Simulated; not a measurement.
Cm (dhcp)

Computed with an electronic-structure code (plane waves, PAW, 500 eV cutoff): r²SCAN, scalar-relativistic, collinear spin, Γ-centred 14×14×4 mesh, 0.05 eV Gaussian smearing; PAW files: the program's generated set soft_2.

```
Cm
1.0
     3.55178    0.00000    0.00000
    -1.77589    3.07593    0.00000
     0.00000    0.00000   11.41979
Cm
4
Direct
  0.00000 0.00000 0.00000
  0.00000 0.00000 0.50000
  0.33333 0.66667 0.25000
  0.66667 0.33333 0.75000
```

Magnetic state: ferrimagnetic, site spin moments Cm 7.27, -7.20 μB.

The pressure at this geometry is -0.2 GPa.

Task: Which orbitals carry the states at the Fermi level, and how many states are there?

Result: Within 0.1 eV of it: Cm 6d 78 %, Cm 5f 14 % (shares among the projected shells). The density of states at the Fermi level is about 4.4 states/eV per cell, averaged over 0.3 eV.

Density of states (tetrahedra, averaged over 0.3 eV; states/eV per cell of 4 atoms; energy in eV from the Fermi level; projections on Löwdin-orthogonalised atomic orbitals, summed over sites):

```tsv
E	total	Cm 5f up	Cm 5f down	Cm 6d up	Cm 6d down	Cm 7s
-5.80	0.1	0.0	0.0	0.0	0.0	0.1
-5.50	0.2	0.0	0.0	0.0	0.0	0.2
-5.20	0.3	0.0	0.0	0.0	0.0	0.2
-4.90	0.3	0.0	0.0	0.0	0.0	0.3
-4.60	0.5	0.0	0.0	0.0	0.0	0.4
-4.30	0.6	0.0	0.0	0.0	0.0	0.4
-4.00	5.8	2.7	2.2	0.1	0.1	0.5
-3.70	76.3	37.5	37.2	0.5	0.5	0.5
-3.40	12.9	5.7	6.5	0.1	0.1	0.4
-3.10	1.1	0.1	0.1	0.2	0.2	0.6
-2.80	2.3	0.1	0.1	0.7	0.5	0.8
-2.50	2.6	0.1	0.0	0.9	0.7	0.8
-2.20	2.6	0.0	0.0	0.8	0.9	0.6
-1.90	3.3	0.1	0.1	1.2	1.2	0.6
-1.60	3.5	0.1	0.1	1.3	1.5	0.5
-1.30	4.0	0.1	0.1	1.6	1.6	0.4
-1.00	4.1	0.1	0.1	1.9	1.6	0.2
-0.70	4.8	0.2	0.2	2.1	2.1	0.2
-0.40	5.2	0.2	0.3	2.0	2.3	0.2
-0.10	3.6	0.3	0.2	1.8	1.0	0.1
0.20	5.3	0.4	0.4	1.8	2.1	0.3
0.50	5.3	0.6	0.7	1.6	1.7	0.4
0.80	6.7	1.3	1.4	1.7	1.7	0.3
1.10	9.9	3.4	2.1	2.1	1.6	0.3
1.40	23.1	8.9	9.5	2.1	2.0	0.2
1.70	36.4	16.6	15.6	1.6	2.0	0.2
2.00	23.0	8.1	10.6	1.4	2.4	0.2
2.30	9.2	2.6	2.2	1.9	2.0	0.2
2.60	7.3	1.5	0.9	2.6	1.7	0.3
2.90	6.4	0.6	0.7	1.9	2.5	0.4
3.20	5.8	0.4	0.4	2.1	2.3	0.3
3.50	5.8	0.4	0.3	2.3	2.2	0.2
3.80	3.7	0.2	0.2	1.5	1.5	0.2
4.10	2.2	0.1	0.1	1.1	0.7	0.1
4.40	1.7	0.1	0.1	0.8	0.6	0.1
4.70	3.1	0.1	0.1	1.5	1.2	0.1
5.00	3.3	0.1	0.1	1.4	1.5	0.1
```

Without a U the 5f levels of Cm lie too near the Fermi level, so their share of the states there, and what hangs on it, is overstated. Scalar-relativistic only: spin–orbit splittings of the heavy atoms' levels are missing. The run wasn't fully tested for a lower electronic state. Site moments are of spin, integrated over atomic spheres.

Run time: a run of the calculation behind this (4 atoms in its input, 2 SCF iterations) needed 42 s of wall time on 8 threads of Intel Xeon Platinum 8488C (Sapphire Rapids), with a peak memory of 2.6 GiB. Launch command: `dft run input.yaml --threads 8 --pin off --max-ram 12288MiB --backend cpu --events-out ev --progress --plain --runs-dir out`. The host was shared, so the time is rough. The program was a development build.
